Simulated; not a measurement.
SrCa₂S₃, ordered on the rocksalt lattice (I4/mmm) with 6 atoms a cell, relaxed with r2SCAN. The symmetry is I4/mmm (No. 139, tetragonal); conventional cell a = 4.123 Å, c = 17.427 Å, 24.69 Å³ an atom. Around Sr lie 6 S at 2.92–2.97 Å; around S lie 5 Ca at 2.82–2.92 Å and 1 Sr at 2.97 Å; around Ca lie 6 S at 2.82–2.93 Å; around S lie 4 Sr at 2.92 Å and 2 Ca at 2.93 Å.

```cif
data_structure
_symmetry_space_group_name_H-M 'I4/mmm'
_symmetry_Int_Tables_number 139
_cell_length_a 4.1229
_cell_length_b 4.1229
_cell_length_c 17.4270
_cell_angle_alpha 90.000
_cell_angle_beta 90.000
_cell_angle_gamma 90.000
_cell_volume 296.23
loop_
_atom_site_label
_atom_site_type_symbol
_atom_site_symmetry_multiplicity
_atom_site_Wyckoff_symbol
_atom_site_fract_x
_atom_site_fract_y
_atom_site_fract_z
_atom_site_occupancy
Sr1 Sr 2 a 0.00000 0.00000 0.00000 1
S1 S 4 e 0.50000 0.50000 0.32973 1
Ca1 Ca 4 e 0.00000 0.00000 0.33187 1
S2 S 2 b 0.50000 0.50000 0.00000 1
```

4 runs of the program on this cell differ in the functional (and in the settings that go with it). Levels are in eV from each run's valence top; v1 is the last filled band, c1 the first empty one.

Run A, mean stress -0.1 GPa (compression positive):
```
point     v2     v1    c1    c2
    Γ   0.00   0.00  4.46  4.59
    X  -0.78  -0.71  4.13  5.49
    P  -0.88  -0.88  4.53  4.53
```

Run B, mean stress 0.0 GPa (compression positive):
```
point     v2     v1    c1    c2
    Γ   0.00   0.00  3.76  3.88
    X  -0.76  -0.70  3.44  4.77
    P  -0.86  -0.86  3.83  3.83
```

Run C, mean stress +0.4 GPa (compression positive):
```
point     v2     v1    c1    c2
    Γ   0.00   0.00  2.74  2.78
    X  -0.68  -0.61  2.41  3.68
    P  -0.77  -0.77  2.78  2.78
```

Run D, mean stress 0.0 GPa (compression positive):
```
point     v2     v1    c1    c2
    Γ   0.00   0.00  3.18  3.23
    X  -0.69  -0.63  2.85  4.15
    P  -0.78  -0.78  3.22  3.22
```

Problem. Match the runs to PBE, r2SCAN, HSE06, PBE0.

Solution. A is PBE0, B is HSE06, C is PBE, D is r2SCAN. In order of the gap: PBE 2.41, r2SCAN 2.84, HSE06 3.43, PBE0 4.13 eV.

Spin-unpolarised throughout. Whether this structure exists isn't addressed.

The stress of a hybrid is loosely converged in these runs.
